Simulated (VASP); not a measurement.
# LiF: G0W0 on PBE, by tags set and frequency points

LiF, Pm-3m (no. 221), 2 atoms in the cell. PBE, GW; PAW potentials F_GW, Li_GW (PBE set).

| Tags set | Frequency points | Quasiparticle gap on the mesh (eV) | Gap of the starting point on the mesh (eV) | Quasiparticle gap at the zone centre (eV) | Starting gap at the zone centre (eV) | Correction of the gap between the band edges on the mesh (eV) | Time (s) |
|---|---|---|---|---|---|---|---|
| NOMEGA = 48, OMEGAMAX left out | 48 | 11.38 | 7.46 | 12.17 | 8.14 | 3.91 | 10 |
| NOMEGA = 48, OMEGAMAX = 30 | 48 | 11.40 | 7.46 | 12.18 | 8.14 | 3.93 | 10 |
| NOMEGA = 96, OMEGAMAX left out | 96 | 11.42 | 7.46 | 12.21 | 8.14 | 3.96 | 10 |
| NOMEGA = 96, OMEGAMAX = 30 | 96 | 11.38 | 7.46 | 12.17 | 8.14 | 3.92 | 10 |
| NOMEGA = 96, OMEGAMAX = 20 | 96 | 11.39 | 7.46 | 12.19 | 8.14 | 3.93 | 11 |
| NOMEGA = 96, OMEGAMAX = 60 | 96 | 11.39 | 7.46 | 12.18 | 8.14 | 3.93 | 11 |
| NOMEGA = 200, OMEGAMAX left out | 200 | 11.40 | 7.46 | 12.13 | 8.14 | 3.94 | 11 |
| NOMEGA = 200, OMEGAMAX = 30 | 200 | 11.39 | 7.46 | 12.15 | 8.14 | 3.92 | 12 |

Limits: this is another structure than the stable one of the compound; the gaps are those between levels on the mesh, so a band edge that lies off it isn't seen.

## Input of the first row

INCAR.step1:
```
  PREC = Accurate
  ENCUT = 600
  ISMEAR = 0
  SIGMA = 0.05
  LASPH = T
  LREAL = F
  GGA = PE
  ALGO = Normal
  EDIFF = 1E-8
  NELM = 150
  LWAVE = T
  LCHARG = F
  KPAR = 4
```

INCAR.step2, as INCAR.step1 but for:
```
- ALGO = Normal
- NELM = 150
+ ALGO = Exact
+ NELM = 1
+ ISTART = 1
+ NBANDS = 80
+ LOPTICS = T
```

INCAR.step3:
```
  PREC = Accurate
  ENCUT = 600
  ISMEAR = 0
  SIGMA = 0.05
  LASPH = T
  LREAL = F
  GGA = PE
  ALGO = EVGW0
  NBANDS = 80
  NBANDSGW = 8
  ENCUTGW = 160
  NOMEGA = 48
  PRECFOCK = Fast
  ISTART = 1
  LWAVE = F
  LCHARG = F
  NELMGW = 1
  KPAR = 4
```

KPOINTS:
```
k-points
0
Gamma
  4 4 4
```

POSCAR:
```
LiF
1.0
    2.5595330000      0.0000000000      0.0000000000
    0.0000000000      2.5595330000      0.0000000000
    0.0000000000      0.0000000000      2.5595330000
F Li
1 1
Direct
    0.5000000000      0.5000000000      0.5000000000
    0.0000000000      0.0000000000      0.0000000000
```

Commands (each step's output is kept before the next begins):
```
cat potpaw_PBE.64/F_GW/POTCAR potpaw_PBE.64/Li_GW/POTCAR > POTCAR
cp INCAR.step1 INCAR
mpirun -np 4 vasp_std > vasp.out
cp INCAR.step2 INCAR
mpirun -np 4 vasp_std > vasp.out
cp INCAR.step3 INCAR
mpirun -np 4 vasp_std > vasp.out
```

Changes of the last row against the first:
```
(step 3)
- NOMEGA = 48
+ NOMEGA = 200
+ OMEGAMAX = 30
```

VASP 6.6.1 took 10 s on 4 cores (AMD EPYC 9R45 (Zen 5)), a shared host.
